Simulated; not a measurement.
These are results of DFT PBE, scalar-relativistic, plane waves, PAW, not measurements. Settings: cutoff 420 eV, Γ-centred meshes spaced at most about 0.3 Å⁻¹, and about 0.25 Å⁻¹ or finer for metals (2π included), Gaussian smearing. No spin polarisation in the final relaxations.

These are static total energies at zero pressure. All come from trial cells, and lower structures may exist.

Problem. Which of these relaxed structures of TaH is the lowest in energy?
1.

```
Ta H
1.0
     3.13842    0.00000    0.00000
    -1.56921    2.71795    0.00000
     0.00000    0.00000    5.25833
Ta H
2 2
Direct
  0.33333 0.66667 0.00000
  0.66667 0.33333 0.50000
  0.00000 0.00000 0.00000
  0.33333 0.66667 0.50000
```

2.

```
Ta H
1.0
     4.89274    0.00000    0.00000
     0.00000    1.73553    2.42997
     0.00000   -1.73553    2.42997
Ta H
2 2
Direct
  0.73789 0.77575 0.27575
  0.26211 0.27575 0.77575
  0.86918 0.39325 0.89325
  0.13082 0.89325 0.39325
```

Solution. 2. It has space group Aem2 (No. 39); the next, 1, with space group P-6m2 (No. 187), lies 0.31 eV/atom higher. Counting H atoms around Ta (those within 1.25 times the shortest such distance or 1.15 times the sum of covalent radii, 1.27 where that leaves under three), the lowest has Ta 4 and the next has Ta 3.

These runs have no spin–orbit coupling, which can matter for Ta. With hydrogen, zero-point motion can shift such differences by 10 meV/atom or more. Cells relaxed within their symmetry can be saddle points. The Aem2 cell of TaH came from shaking the P-6m2 one. Some structure types and database cells were kept out of the candidates from the start, so a known form may be missing.

Run times: of two of the runs behind this (PBE cell relaxation; inputs of 4 atoms), the shorter took 59 s of wall time and the longer 1.8 min, on one thread of Intel Xeon at 2.7 GHz. Launch command: `dft run input.yaml --threads 1 --pin off --max-ram 2560MiB --backend cpu --events-out ev --progress --plain --runs-dir out`. The hosts were shared, and the program was a development build.
